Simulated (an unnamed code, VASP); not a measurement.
**CuO: VASP beside the unnamed code**

The input INCAR:

```
SYSTEM = CuO
ALGO = Fast
EDIFF = 1E-6
EDIFFG = -0.02
ENCUT = 600
GGA = PE
IBRION = 2
ISIF = 3
ISMEAR = -1
LASPH = .TRUE.
LCHARG = .FALSE.
LREAL = .FALSE.
LWAVE = .FALSE.
NELM = 60
NSW = 40
PREC = Accurate
SIGMA = 0.05
```

File KPOINTS:

```
k-points
0
G
  11 11 10
  0 0 0
```

Contents of POSCAR:

```
CuO
1.0
    2.8363251100      0.0000000000      0.0000000000
   -1.4181625500      2.4563296000      0.0000000000
    0.0000000000      0.0000000000      2.7681127800
Cu O
1 1
Direct
    0.0000000000      0.0000000000      0.0000000000
    0.6666666667      0.3333333333      0.5000000000
```

input.yaml

```yaml
crystal:
  lattice:
    - [2.83632511, 0.0, 0.0]
    - [-1.41816255, 2.4563296, 0.0]
    - [0.0, 0.0, 2.76811278]
  atoms:
    - { symbol: Cu, position: [0.0, 0.0, 0.0] }
    - { symbol: O, position: [0.6666666667, 0.3333333333, 0.5] }
hamiltonian:
  xc: pbe
  pseudopotentials: { kind: paw }
kpoints:
  mp_grid: { grid: [11, 11, 10] }
scf:
  occupations: { method: fermi_dirac, width: 0.05 }
output:
  forces: true
  stress: true
  eigenvalues: true
  write_density: true
  write_potential: true
  elf: true
  volumetric_format: npy
relax:
  f_tol: 0.01
  max_steps: 40
  cell: { stress_tol: 0.05 }
```

Measurements of this composition are mostly on another form, of space group No. 15.

Alike in both runs: task relaxation of cell and atoms; functional PBE; k mesh 11 × 11 × 10; occupations fermi-dirac, width 0.05 eV; no spin polarisation.

|  | VASP | unnamed code |
| --- | --- | --- |
| version | VASP 6.6.1 | unnamed code |
| potentials or method | VASP PAW PBE potentials, release 54 (Cu, O) | unnamed-code PAW |
| plane-wave cutoff (eV) | 600 | 420 |
| valence electrons in the cell | 17 | 25 |

|  | VASP | unnamed code | unnamed code less VASP |
| --- | --- | --- | --- |
| gap on the k mesh at the Fermi level, each at its own relaxed structure (eV) | none | none | - |
| relaxed volume (Å³/atom) | 9.70 | 9.69 | -0.008 |
| relaxed cell length with the largest relative difference (Å) | 2.886 | 2.885 | -0.0009 |
| energy change over the relaxation (meV/atom) | -10 | -9 | +0.2 |

A gap of «none» marks a metal or a gap that the smearing closes. The two sets of potentials don't hold the same shells in valence.

Caveats: an odd number of electrons without spin polarisation forces a metal; a magnetic or distorted state may lie lower; the run has no spin polarisation; semilocal functionals often make such compounds metallic where correlation or magnetic order opens a gap, which also shifts bond lengths; the plane-wave basis is chosen anew once the cell has moved, so the energies of steps on either side of that aren't comparable (unnamed code); the pressure holds a Pulay correction of +0.7 GPa for the finite cutoff (unnamed code). With open d or f shells a metallic result of PBE can be an artefact of self-interaction; +U or a hybrid may open a gap.

How long it took:

- unnamed code: 13 s of wall time on 2 threads of an Arm Neoverse V2, started by `dft run input.yaml --threads 2 --pin off --max-ram 5632MiB --backend cpu --events-out ev --progress --plain --runs-dir out`.

Each run was timed once on a host shared with other jobs, which can slow it. The unnamed code's time covers its whole relaxation, of 7 steps. The unnamed code was a development build.
